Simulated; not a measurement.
All numbers below come from an electronic-structure code, DFT PBE, scalar-relativistic, plane waves, PAW. Settings: cutoff 420 eV, Γ-centred meshes spaced at most about 0.3 Å⁻¹, and about 0.25 Å⁻¹ or finer for metals (2π included), Gaussian smearing. Cells run with spin keep no moment; the others have no spin polarisation.

Temperature and zero-point effects are left out.

Question: Order these relaxed structures of HfNiS4 by energy, lowest first, with the energy over the lowest of them.
A.

Space group P-6m2 (No. 187). a = 5.999 Å, b = 5.999 Å, c = 3.228 Å, α = 90.00°, β = 90.00°, γ = 120.00°
```csv
atom,site,symmetry,x,y,z
Hf,1a,-6m2,0.0000,0.0000,0.0000
Ni,1c,-6m2,0.3333,0.6667,0.0000
S,1e,-6m2,0.6667,0.3333,0.0000
S,3k,mm2,0.0242,0.5121,0.5000
```

B.

Space group P4/mmm (No. 123). a = 4.218 Å, b = 4.218 Å, c = 6.076 Å, α = 90.00°, β = 90.00°, γ = 90.00°
| atom | site | symmetry | x | y | z |
| --- | --- | --- | --- | --- | --- |
| Hf | 1d | 4/mmm | 0.5000 | 0.5000 | 0.5000 |
| Ni | 1a | 4/mmm | 0.0000 | 0.0000 | 0.0000 |
| S | 4i | 2mm. | 0.0000 | 0.5000 | 0.7603 |

Answer: B (0 meV/atom), A (845 meV/atom). Counting S atoms around Hf and Ni (those within 1.25 times the shortest such distance or 1.15 times the sum of covalent radii; the shortest distance is added where it is long for a bond): B has Hf 8, Ni 8; A has Hf 15 from 3.4 Å, Ni 6. Both come from invented guesses.

These runs have no spin–orbit coupling, which can matter for Hf. No Hubbard U is applied to the 3d shell of Ni. Cells relaxed within their symmetry can be saddle points. Some types were kept out of the candidates beforehand, so the set may lack a known form.
